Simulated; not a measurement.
CuI built on the wurtzite prototype was relaxed with 4 functionals, cell and atoms free, the symmetry of the start kept (meshes: PBE 6×6×4, r2SCAN 6×6×4, PBEsol 6×6×4, LDA 6×6×4). The calculation is spin-unpolarised, and the structure need not be a phase that has been made.

The LDA result:
```cif
data_structure
_symmetry_space_group_name_H-M 'P6_3mc'
_symmetry_Int_Tables_number 186
_cell_length_a 4.1316
_cell_length_b 4.1316
_cell_length_c 6.8121
_cell_angle_alpha 90.000
_cell_angle_beta 90.000
_cell_angle_gamma 120.000
_cell_volume 100.70
loop_
_atom_site_label
_atom_site_type_symbol
_atom_site_symmetry_multiplicity
_atom_site_Wyckoff_symbol
_atom_site_fract_x
_atom_site_fract_y
_atom_site_fract_z
_atom_site_occupancy
Cu1 Cu 2 b 0.33333 0.66667 0.00144 1
I1 I 2 b 0.33333 0.66667 0.37356 1
```

It is hexagonal, P6_3mc (No. 186); a = 4.132 Å, c = 6.812 Å in the conventional setting, 25.18 Å³ an atom. Around Cu lie 4 I at 2.53–2.54 Å; around I lie 4 Cu at 2.53–2.54 Å.

**Question.** Order the functionals by the relaxed volume, smallest first.
A. LDA
B. PBEsol
C. r2SCAN
D. PBE

**Answer.** A (25.18 Å³/atom), B (26.18 Å³/atom), C (27.33 Å³/atom), D (28.09 Å³/atom).

**Question.** What lattice does PBEsol give?

**Answer.** a = 4.188 Å, c = 6.897 Å; the volume differs by +4.0 % from LDA's. Cu is surrounded by 4 I at 2.57 Å; I is surrounded by 4 Cu at 2.57 Å.

**Question.** How does the cell change with r2SCAN?

**Answer.** a = 4.246 Å, c = 7.001 Å; the volume differs by +8.6 % from LDA's. Cu has 4 I at 2.60–2.61 Å; I has 4 Cu at 2.60–2.61 Å.

**Question.** Held at the r2SCAN cell, what mean stress do LDA and PBE find, and does its sign point to their own minimum?

**Answer.** Yes. LDA -3.77 GPa, and its relaxed volume is -7.9 % from r2SCAN's; PBE +1.13 GPa, and its relaxed volume is +2.8 % from r2SCAN's. Compression counts positive, so a positive stress asks for a larger cell.

Wall time of the runs with 4 atoms in the input: LDA single point, 29 s; PBE relaxation, 31 s; LDA relaxation, 37 s; PBEsol relaxation, 38 s; PBE band structure, 44 s; r2SCAN relaxation, 95 s. They ran on 2 threads (processor not recorded). The times give a sense of scale, and aren't a controlled comparison. The program was a development build.
